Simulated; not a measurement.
Level of theory: DFT PBE, scalar-relativistic, plane waves, PAW. Cutoff 420 eV, Γ-centred meshes of about 0.25 Å⁻¹ or finer for metals and 0.3 Å⁻¹ for insulators (2π included), Gaussian smearing. No spin polarisation.

All energies are static (0 K, no zero-point motion).

Compare these two cells of BiS₇, each relaxed at this level.

A.

```yaml
crystal:
  lattice:
    - [6.74115, 0.00000, 0.00000]
    - [-3.37058, 5.83801, 0.00000]
    - [0.00000, 0.00000, 5.03116]
  atoms:
    - { symbol: Bi, position: [0.00000, 0.00000, 0.50000] }
    - { symbol: S, position: [0.51108, 0.48892, 0.18777] }
    - { symbol: S, position: [0.51108, 0.02216, 0.18777] }
    - { symbol: S, position: [0.97784, 0.48892, 0.18777] }
    - { symbol: S, position: [0.48892, 0.51108, 0.81223] }
    - { symbol: S, position: [0.02216, 0.51108, 0.81223] }
    - { symbol: S, position: [0.48892, 0.97784, 0.81223] }
    - { symbol: S, position: [0.00000, 0.00000, 0.00000] }
```

B.

```yaml
crystal:
  lattice:
    - [3.83147, 0.00000, 0.00000]
    - [0.00000, 3.83147, 0.00000]
    - [0.00000, 0.00000, 11.04027]
  atoms:
    - { symbol: Bi, position: [0.00000, 0.00000, 0.00000] }
    - { symbol: S, position: [0.50000, 0.50000, 0.28494] }
    - { symbol: S, position: [0.50000, 0.50000, 0.71506] }
    - { symbol: S, position: [0.50000, 0.50000, 0.00000] }
    - { symbol: S, position: [0.00000, 0.00000, 0.27769] }
    - { symbol: S, position: [0.00000, 0.00000, 0.72231] }
    - { symbol: S, position: [0.00000, 0.00000, 0.50000] }
    - { symbol: S, position: [0.50000, 0.50000, 0.50000] }
```

Question: Which would you expect to be lower, and how large is the difference?

Answer: A is lower, by 95 meV/atom. A has space group P-3m1 (No. 164), 24.8 Å³/atom and no gap on its mesh; B has space group P4/mmm (No. 123), 20.3 Å³/atom and no gap. Counting S atoms around Bi (those within 1.25 times the shortest such distance or 1.15 times the sum of covalent radii; a plus sign parts nearer from farther groups), A has Bi 2 and B has Bi 4+2. A holds S–S pairs (shortest 1.91 Å); B holds S–S units of three or more atoms (shortest 2.37 Å). Even the lower one lies +0.34 eV/atom against the reference forms of the elements (uncorrected), so neither is stable at this level. In A, Bi has 2 S at 2.52 Å; S on a site of symmetry m has 1 S at 1.91 Å; S on a site of symmetry -3m is surrounded by 2 Bi at 2.52 Å. In B, around Bi lie 4 S at 2.71 Å and 2 S at 3.07 Å; S on a site of symmetry 4mm has 1 S at 2.37 Å, 4 S at 2.71 Å and 1 S at 3.15 Å; S on a site of symmetry 4/mmm is surrounded by 4 Bi at 2.71 Å and 2 S at 3.15 Å; 3 more sites not described. Both come from trial cells of a structure search, whose lowest cell (P1, 34.3 Å³/atom) lies 290 meV/atom below the lower of the two.

No dispersion correction is applied, so the spacing and binding between layers, chains or molecules are poorly described (P-3m1), and this can change margins and order among such cells. These runs have no spin–orbit coupling, which can matter for Bi. In P-3m1, P4/mmm an odd number of electrons in the primitive cell allows no gap without spin; a larger cell or a magnetic state could open one. Cells relaxed within their symmetry can be saddle points. Some types were kept out of the candidates beforehand, so the set may lack a known form.

Timing: 3 of the runs behind this (PBE cell relaxation; inputs of 8 atoms) needed 1.9 to 7.7 min of wall time each, on 1 to 4 threads of Intel Xeon at 2.7 GHz. Launch command of the longest: `dft run input.yaml --threads 4 --pin off --max-ram 10240MiB --backend cpu --events-out ev --progress --plain --runs-dir out`. The hosts were shared, so the times are rough. The program was a development build.
